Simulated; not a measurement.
AlP:

```
Al P
1.0
     0.00000    2.82125    2.82125
     2.82125    0.00000    2.82125
     2.82125    2.82125    0.00000
Al P
1 1
Direct
  0.50000 0.50000 0.50000
  0.00000 0.00000 0.00000
```

The cell was built by a generator and needn't be a form met in nature.

| Item | Value |
| --- | --- |
| Program | unnamed code |
| Task | relaxation of cell and atoms |
| Functional | RPBE |
| Dispersion | D4 |
| Potentials or basis | built-in PAW |
| Cutoff | 420 eV (not typed: the program's choice for these potentials) |
| k mesh | 8 × 8 × 8 |
| Occupations | fermi-dirac, width 0.05 eV |
| Spin | no spin polarisation |

At the start: volume 22.46 Å³/atom.

**Question.** How do energy, volume and symmetry change on relaxing?

**Answer.** It ends after 6 steps and the volume is 15.36 Å³/atom (-31.6 %); space group Fm-3m (No. 225, to 0.05 Å).

Step by step:
| step | energy change (eV) | largest force (eV/Å) | volume (Å³) |
| --- | --- | --- | --- |
| 1 | 0.0000 | 0.0000 | 44.91 |
| 2 | -0.7277 | 0.0000 | 38.66 |
| 3 | -1.1796 | 0.0000 | 33.01 |
| 4 | -1.2208 | 0.0000 | 29.65 |
| 5 | -1.2356 | 0.0000 | 30.73 |
| 6 | -1.2348 | 0.0000 | 30.73 |

Final structure:
```
CELL_PARAMETERS angstrom
0.00000 2.48605 2.48605
2.48605 0.00000 2.48605
2.48605 2.48605 0.00000
ATOMIC_POSITIONS crystal
Al 0.50000 0.50000 0.50000
P 0.00000 0.00000 0.00000
```

Caveat: the volume moved by over 15 %; the plane-wave basis is chosen anew once the cell has moved, so the energies of steps on either side of that aren't comparable; pairwise dispersion overbinds metals, which lowers pressure and volume; the PAW data sets come from PBE, with cores solved anew for the run's functional, which leaves a small shift of forces and pressure.

The RPBE+D4 cell relaxation behind this (2 atoms in its input) took 3.2 s (wall time) on 2 threads of Arm Neoverse V2, with a peak memory of 0.29 GiB. Command: `dft run input.yaml --threads 2 --pin off --max-ram 5632MiB --backend cpu --events-out ev --progress --plain --runs-dir out`. The host was shared with other jobs. The program was a development build.
